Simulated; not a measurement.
Theory: DFT PBE, scalar-relativistic, plane waves, PAW. All cells share a 420 eV cutoff and Γ-centred k meshes spaced about 0.3 Å⁻¹ or finer (0.25 for metals, 2π included). No spin polarisation.

Temperature and zero-point effects are left out.

Two relaxed structures of BiTe₃:

A.

```
CELL_PARAMETERS angstrom
-3.22486 3.22486 3.22486
3.22486 -3.22486 3.22486
3.22486 3.22486 -3.22486
ATOMIC_POSITIONS crystal
Bi 0.00000 0.00000 0.00000
Te 0.00000 0.50000 0.50000
Te 0.50000 0.00000 0.50000
Te 0.50000 0.50000 0.00000
```

B.

```
CELL_PARAMETERS angstrom
3.22578 -9.51080 0.00000
3.22578 9.51080 0.00000
0.00000 0.00000 4.44792
ATOMIC_POSITIONS crystal
Bi 0.68654 0.31345 0.25000
Bi 0.31345 0.68654 0.75000
Te 0.57325 0.42675 0.75000
Te 0.05576 0.94424 0.75000
Te 0.81329 0.18671 0.75000
Te 0.42675 0.57325 0.25000
Te 0.94424 0.05576 0.25000
Te 0.18671 0.81329 0.25000
```

Task: Which would you expect to be lower, and how large is the difference?

Result: B is lower, by 44 meV/atom. A has space group Im-3m (No. 229), 33.5 Å³/atom and no gap on its mesh; B has space group Cmcm (No. 63), 34.1 Å³/atom and no gap. In A, around Bi lie 6 Te at 3.22 Å; around Te lie 2 Bi at 3.22 Å and 4 Te at 3.22 Å. In B, Bi is surrounded by 6 Te at 3.10–3.28 Å; Te on its first site has 2 Bi at 3.10 Å, 2 Te at 3.24 Å and 2 Te at 3.57 Å; Te on its second site has 6 Te at 3.07–3.34 Å; 1 more site not described. Both come from trial cells of a structure search, whose lowest cell (R-3m, 35.5 Å³/atom) lies 36 meV/atom below the lower of the two.

These runs have no spin–orbit coupling, which can matter for Bi and Te. In Im-3m an odd number of electrons in the primitive cell allows no gap without spin; a larger cell or a magnetic state could open one. With atoms moved at random, A came back. B had no clear such test and can be a saddle point. Some candidate types were left out of the draw beforehand, so a known form may be missing.

Timing: 3 of the runs behind this (PBE cell relaxation; inputs of 4 to 8 atoms) took 32 s to 9.3 min of wall time each, on 1 to 4 threads of Intel Xeon Platinum 8259CL (Skylake/Cascade Lake). Launch command of the longest: `dft run input.yaml --threads 1 --pin off --max-ram 2560MiB --backend cpu --events-out ev --progress --plain --runs-dir out`. The hosts were shared, so the times are rough. The program was a development build.
